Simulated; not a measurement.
## What strain does to K₂Se (antifluorite)

K₂Se (antifluorite), relaxed with r2SCAN in a PAW code. Space group Fm-3m (No. 225), cubic; a = 7.681 Å in the conventional setting, 37.76 Å³ an atom. Se is surrounded by 8 K at 3.33 Å; K is surrounded by 4 Se at 3.33 Å.

The axes x, y and z are those of this cell:
```yaml
crystal:
  lattice:
    - [0.00000, 3.84050, 3.84050]
    - [3.84050, 0.00000, 3.84050]
    - [3.84050, 3.84050, 0.00000]
  atoms:
    - { symbol: Se, position: [0.00000, 0.00000, 0.00000] }
    - { symbol: K, position: [0.25000, 0.25000, 0.25000] }
    - { symbol: K, position: [0.75000, 0.75000, 0.75000] }
```

Unstrained: With PBE the valence top lies at X and the conduction bottom at Γ, 2.149 eV higher; the smallest vertical gap, at Γ, is 2.282 eV. With r2SCAN the valence top lies at X and the conduction bottom at Γ, 2.544 eV higher; the smallest vertical gap, at Γ, is 2.677 eV. The HSE06 gap is indirect, 3.008 eV (X to Γ), below the direct gap of 3.127 eV at Γ. Meshes: PBE 6×6×6, r2SCAN 6×6×6, HSE06 4×4×4. Strains are changes of length per length, and xy shears are angles. After each strain the atoms were relaxed again with r2SCAN in this cell and within any symmetry left, so distortions that break it or need a larger cell weren't tested; points keep the names that they have in the unstrained zone. No spin polarisation and no zero-point or thermal motion.

Changes of the least gap in eV (an overlap counts as a negative gap):
```json
{"strain": "uniaxial +2.68 % along z", "volume change (%)": "+2.7", "space group": "I4/mmm", "PBE": "-0.084", "r2SCAN": "-0.084", "HSE06": "-0.096", "energy rise, r2SCAN (meV/atom)": "2.5"}
{"strain": "xy shear, engineering strain (angle) -2.45 %", "volume change (%)": "0.0", "space group": "Immm", "PBE": "-0.025", "r2SCAN": "-0.026", "HSE06": "–", "energy rise, r2SCAN (meV/atom)": "0.6"}
```

Uniaxial +2.68 % along z, other directions held. HSE06: the gap goes from 3.008 to 2.912 eV (-0.096 eV); the edges move from X → Γ to U → Γ. Stress change with r2SCAN, compression positive: xx -0.27, yy -0.27, zz -0.80 GPa.

Xy shear, engineering strain (angle) -2.45 %. r2SCAN: the gap goes from 2.544 to 2.518 eV (-0.026 eV). Stress change with r2SCAN, compression positive: xx 0.00, yy 0.00, zz 0.00, xy +0.20 GPa.

Spin-orbit coupling is left out.

The meshes of the hybrids are coarse, so their gaps aren't converged to the digits shown.

Wall times with 3 atoms in the input: PBE single point (3 runs), 0.85 to 5 s each; r2SCAN single point (3 runs), 2.7 to 11 s each; HSE06 single point (2 runs), 25 s to 2.9 min each. They ran on 4 threads of Arm Neoverse V2 (where recorded). Launch command of the longest: `dft run input.yaml --threads 4 --pin off --max-ram 3686MiB --backend cpu --events-out ev --progress --plain --runs-dir out`. This isn't a like-for-like benchmark. Some hosts were shared, and the program was a development build.
